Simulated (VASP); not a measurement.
## MgSe: single point with PBE

MgSe:

```
Mg Se
1.0
     4.22281    0.00000    0.00000
    -2.11140    3.65706    0.00000
     0.00000    0.00000    6.81216
Mg Se
2 2
Direct
  0.33333 0.66667 0.99809
  0.66667 0.33333 0.49809
  0.33333 0.66667 0.37691
  0.66667 0.33333 0.87691
```

The cell was built by a generator and needn't be a form met in nature.

```yaml
Program: VASP 6.6.1
Task: single point
Functional: PBE
Potentials_or_basis: VASP PAW PBE potentials, release 64 (Mg, Se)
Cutoff: 520 eV
k_mesh: 6 × 6 × 4
Occupations: gaussian, width 0.01 eV
Spin: no spin polarisation
```

| Quantity | Value |
| --- | --- |
| Pressure | 1.1 GPa |
| Band gap on the k mesh | 2.65 eV, direct |

Forces in eV/Å, atoms in the order of the input:
```
Mg   0.000  0.000 -0.003
Mg   0.000  0.000 -0.003
Se   0.000  0.000  0.003
Se   0.000  0.000  0.003
```

Levels at points of the mesh, in eV from the valence-band top:
| k point | band 5 | band 6 | band 7 | band 8 | band 9 | band 10 | band 11 | band 12 |
| --- | --- | --- | --- | --- | --- | --- | --- | --- |
| (0.00, 0.00, 0.00) | -0.51 | -0.07 | -0.07 | 0.00 | 2.65 | 3.91 | 6.79 | 6.79 |
| (0.50, 0.00, 0.00) | -1.92 | -1.22 | -0.96 | -0.44 | 4.17 | 4.67 | 5.16 | 6.86 |
| (0.00, 0.00, 0.50) | -0.30 | -0.30 | -0.30 | -0.30 | 4.17 | 4.17 | 6.97 | 6.97 |
| (0.50, 0.00, 0.50) | -0.87 | -0.87 | -0.84 | -0.84 | 4.05 | 4.05 | 5.58 | 5.58 |

It took 21 s on 1 thread of Intel(R) Xeon(R) 6975P-C (Granite Rapids), with other jobs on the host, peak memory 0.23 GiB.
